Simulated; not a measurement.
Computed with an electronic-structure code, DFT PBE, scalar-relativistic, plane waves, PAW. All cells share a 420 eV cutoff and Γ-centred k meshes spaced at most about 0.3 Å⁻¹ (about 0.25 or finer for metals, 2π included). No spin polarisation in the final relaxations.

These are static total energies at zero pressure.

Two relaxed structures of Si2Br3:

A.

Space group P6/mmm (No. 191). a = 5.312 Å, b = 5.312 Å, c = 7.434 Å, α = 90.00°, β = 90.00°, γ = 120.00°
| atom | site | symmetry | x | y | z |
| --- | --- | --- | --- | --- | --- |
| Si | 2e | 6mm | 0.0000 | 0.0000 | 0.6547 |
| Br | 2d | -6m2 | 0.3333 | 0.6667 | 0.5000 |
| Br | 1a | 6/mmm | 0.0000 | 0.0000 | 0.0000 |

B.

Space group P321 (No. 150). a = 6.482 Å, b = 6.482 Å, c = 4.589 Å, α = 90.00°, β = 90.00°, γ = 120.00°
```csv
atom,site,symmetry,x,y,z
Si,2d,3..,0.3333,0.6667,0.3061
Br,3e,.2.,0.3406,0.3406,0.0000
```

Question: Which is lower in energy, and by how much?

Answer: B is lower, by 263 meV/atom. A has space group P6/mmm (No. 191), 36.3 Å³/atom and no gap on its mesh; B has space group P321 (No. 150), 33.4 Å³/atom and no gap. Counting Br atoms around Si (those within 1.25 times the shortest such distance or 1.15 times the sum of covalent radii, 1.27 where that leaves under three), A has Si 1 and B has Si 3. A holds Si–Si pairs (shortest 2.30 Å); in B the shortest Si–Si distance is 4.14 Å. Even the lower one lies +0.14 eV/atom against the reference forms of the elements (uncorrected), so neither is stable at this level. In A, Si has 1 Si at 2.30 Å, 1 Br at 2.57 Å and 6 Br at 3.28 Å; Br on a site of symmetry -6m2 has 3 Br at 3.07 Å and 6 Si at 3.28 Å; Br on a site of symmetry 6/mmm has 2 Si at 2.57 Å. In B, around Si lie 3 Br at 2.56 Å; Br is surrounded by 2 Si at 2.56 Å. Both come from invented guesses. A third cell relaxed alike, in P-3m1, lies 18 meV/atom below the lower of the two.

No dispersion correction is applied, so the spacing and binding between layers, chains or molecules are poorly described (P6/mmm, P321), and this can change margins and order among such cells. In P6/mmm, P321 an odd number of electrons in the primitive cell allows no gap without spin; a larger cell or a magnetic state could open one. A magnetic state wasn't ruled out in cells without spin, among them P6/mmm, P321. Cells relaxed within their symmetry can be saddle points.

Cost: 3 of the runs behind this (PBE cell relaxation; inputs of 5 atoms) needed 59 s to 3.2 min of wall time each, on one thread of Intel Xeon at 2.5 GHz (Skylake/Cascade Lake). Launch command: `dft run input.yaml --threads 1 --pin off --max-ram 2560MiB --backend cpu --events-out ev --progress --plain --runs-dir out`. The hosts were shared, so the times are rough. The program was a development build.
